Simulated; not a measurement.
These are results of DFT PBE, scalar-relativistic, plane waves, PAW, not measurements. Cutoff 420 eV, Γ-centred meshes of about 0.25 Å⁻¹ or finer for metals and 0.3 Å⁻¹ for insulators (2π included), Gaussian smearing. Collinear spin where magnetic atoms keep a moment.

These are static total energies at zero pressure.

Compare these two cells of Cs4Al3Os, each relaxed at this level.

A. (ferromagnetic moments up to 0.7 μB) Space group Pmm2 (No. 25), orthorhombic, a = 4.644 Å, b = 6.079 Å, c = 12.653 Å. Cs on its first site is surrounded by 1 Os at 3.84 Å, 6 Al at 4.02–4.17 Å and 8 Cs at 4.47–4.75 Å; Cs on its second site has 2 Os at 3.64 Å, 5 Al at 4.05–4.17 Å, 2 Cs at 4.23 Å and 6 Cs at 4.64–4.65 Å; Cs on its third site is surrounded by 2 Al at 3.75 Å, 1 Al at 3.98 Å, 4 Os at 4.12 Å and 8 Cs at 4.23–4.64 Å; Al on its first site has 2 Al at 2.51 Å and 7 Cs at 4.02–4.17 Å; around Os lie 2 Al at 2.42 Å, 3 Cs at 3.64–3.84 Å and 4 Cs at 4.12 Å; 3 more sites not described.

B. (ferromagnetic moments up to 0.8 μB) Space group P6/mmm (No. 191), hexagonal, a = 6.700 Å, c = 9.793 Å. Cs on its first site is surrounded by 3 Os at 3.87 Å, 3 Cs at 3.87 Å, 6 Al at 4.55 Å and 2 Cs at 4.90 Å; Cs on its second site has 3 Al at 3.87 Å, 3 Cs at 3.87 Å, 6 Al at 4.61 Å and 2 Cs at 4.90 Å; Al on a site of symmetry 6mm is surrounded by 1 Os at 2.39 Å, 1 Al at 2.50 Å and 12 Cs at 4.55–4.61 Å; Al on a site of symmetry 6/mmm is surrounded by 2 Al at 2.50 Å and 6 Cs at 3.87 Å; around Os lie 2 Al at 2.39 Å and 6 Cs at 3.87 Å.

Task: Which form is favoured at zero pressure, and by what margin per atom?

Result: A is lower, by 85 meV/atom. A has space group Pmm2 (No. 25), 44.6 Å³/atom and no gap on its mesh; B has space group P6/mmm (No. 191), 47.6 Å³/atom and no gap. Counting all near atoms (those within 1.25 times the shortest distance at each site; a plus sign parts nearer from farther groups; a slash parts the counts of unlike sites), A has Cs 2+7/15/7+8, Al 2, Os 2 and B has Cs 6+6, Al 2, Os 2. The denser one is the lower, and pressure would at first widen the difference. Even the lower one lies +0.54 eV/atom against the reference forms of the elements (uncorrected), so neither is stable at this level. Both come from trial cells of a structure search.

Spin–orbit coupling, which can matter for Os, is left out. The magnetic state reached may not be the lowest. Cells relaxed within their symmetry can be saddle points. Some candidate types were left out of the draw beforehand, so a known form may be missing.

Run times: of two of the runs behind this (PBE cell relaxation; inputs of 8 atoms), the shorter took 9.4 min of wall time and the longer 20 min, on 1 to 4 threads of Arm Neoverse N1. Launch command of the longer: `dft run input.yaml --threads 4 --pin off --max-ram 10240MiB --backend cpu --events-out ev --progress --plain --runs-dir out`. The hosts were shared, and the program was a development build.
